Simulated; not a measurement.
# YbS (rocksalt): a single-point run

The task is a single-point run on YbS (rocksalt). The structure is shown as the input types it.

Method: DFT PBE, scalar-relativistic, plane waves, PAW.

### 1 Starting point

Symmetry: Fm-3m, No. 225, cubic system. Conventional cell: a = 4.542 Å, b = 4.542 Å, c = 4.542 Å, α = 90.00°, β = 90.00°, γ = 90.00°. Yb (site symmetry m-3m) is surrounded by 6 S at 2.27 Å. S (site symmetry m-3m) is surrounded by 6 Yb at 2.27 Å.

Structure file:

```
Yb S
1.0
     0.00000    2.27080    2.27080
     2.27080    0.00000    2.27080
     2.27080    2.27080    0.00000
Yb S
1 1
Direct
  0.50000 0.50000 0.50000
  0.00000 0.00000 0.00000
```

### 2 Input and run

Contents of input.yaml:

```yaml
crystal:
  lattice:
    - [0.0, 2.27079907, 2.27079907]
    - [2.27079907, 0.0, 2.27079907]
    - [2.27079907, 2.27079907, 0.0]
  atoms:
    - { symbol: Yb, position: [0.5, 0.5, 0.5] }
    - { symbol: S, position: [0.0, 0.0, 0.0] }
basis:
  ecutwfc: 420
  ecutrho_ratio: 4
kpoints:
  mp_grid: { grid: [8, 8, 8] }
hamiltonian:
  xc: pbe
scf:
  occupations: { method: gaussian, width: 0.05 }
  max_iter: 100
output:
  forces: true
  stress: true
```

Started as:

```sh
dft run input.yaml --threads 4 --pin off --max-ram 6144MiB --backend cpu --events-out ev --progress --plain --runs-dir out
```

**Question.** How will this run end, and is anything wrong with its input?

The run converged and reported no error. It gives a pressure of 142 GPa, which is large; a structure far from rest gives such values too, whatever the setting.

All distances are much too short, so cores begin to overlap. The shortest distance in the input is 2.27 Å, between atoms 1 (Yb) and 2 (S).

Fix: restore the intended size.

Run times: of two timed runs behind this (inputs of 2 atoms), the shorter took 0.74 s of wall time and the longer 1.4 s, on 4 threads of Arm Neoverse N1. For example: PBE single point, 1.4 s. The hosts were shared with other jobs. The program was a development build.
